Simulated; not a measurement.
Level of theory: DFT PBE, scalar-relativistic, plane waves, PAW. All cells share a 420 eV cutoff and Γ-centred k meshes spaced at most about 0.3 Å⁻¹ (about 0.25 or finer for metals, 2π included). No spin polarisation.

Each guess is relaxed in cell and atoms at zero pressure, on a coarse mesh first where it starts far from rest and then on a converged one. The steps can't lower the symmetry of the start, but it can rise. Energies are static (0 K, no zero-point motion).

Two unrelaxed guesses for SiCl5:

A.

Space group P-6m2 (No. 187). a = 3.404 Å, b = 3.404 Å, c = 16.691 Å, α = 90.00°, β = 90.00°, γ = 120.00°
```json
{"atom": "Si", "site": "1f", "symmetry": "-6m2", "x": "0.6667", "y": "0.3333", "z": "0.5000"}
{"atom": "Cl", "site": "2g", "symmetry": "3m.", "x": "0.0000", "y": "0.0000", "z": "0.6554"}
{"atom": "Cl", "site": "2i", "symmetry": "3m.", "x": "0.6667", "y": "0.3333", "z": "0.8228"}
{"atom": "Cl", "site": "1a", "symmetry": "-6m2", "x": "0.0000", "y": "0.0000", "z": "0.0000"}
```

B.

Space group P6/mmm (No. 191). a = 6.264 Å, b = 6.264 Å, c = 5.025 Å, α = 90.00°, β = 90.00°, γ = 120.00°
```tsv
atom	site	symmetry	x	y	z
Si	1a	6/mmm	0.0000	0.0000	0.0000
Cl	2c	-6m2	0.3333	0.6667	0.0000
Cl	3g	mmm	0.5000	0.0000	0.5000
```

Question: Where do they end, and which end is lower?

Answer: A ends lower, by 38 meV/atom. A: P-6m2 at 27.9 Å³/atom → P-6m2 at 26.5 Å³/atom; B: P6/mmm at 28.5 Å³/atom → P6/mmm at 32.6 Å³/atom. Counting Cl atoms around Si (those within 1.25 times the shortest such distance or 1.15 times the sum of covalent radii, 1.27 where that leaves under three; the shortest distance is added where it exceeds 1.18 times the sum of covalent radii), the end of A has Si 6 from 2.7 Å and the end of B has Si 6 from 2.9 Å. End of A. Conventional cell: a = 3.652 Å, c = 13.767 Å. Si has 6 Cl at 2.66 Å; Cl on a site of symmetry 3m has 3 Si at 2.66 Å; Cl on a second site of symmetry 3m has 3 Cl at 2.82 Å; 1 more site not described. End of B. Conventional cell: a = 5.054 Å, c = 8.847 Å. Si is surrounded by 6 Cl at 2.92 Å; Cl on a site of symmetry -6m2 has 3 Cl at 2.92 Å and 3 Si at 2.92 Å; Cl on a site of symmetry mmm has 4 Cl at 2.53 Å.

Ends held by symmetry can be saddle points. Neither end is the lowest form computed: that has space group P-3m1 (No. 164) and lies 1.31 eV/atom below the better end. Even the lowest of the cells shown lies +0.22 eV/atom against the elements. No dispersion correction is applied, so the spacing and binding between layers, chains or molecules are poorly described (P-6m2, P6/mmm), and this can change margins and order among such cells. In P-6m2, P6/mmm an odd number of electrons in the primitive cell allows no gap without spin; a larger cell or a magnetic state could open one. A magnetic state wasn't ruled out in cells without spin, among them P-6m2, P6/mmm. Some types were kept out of the candidates beforehand, so the set may lack a known form.
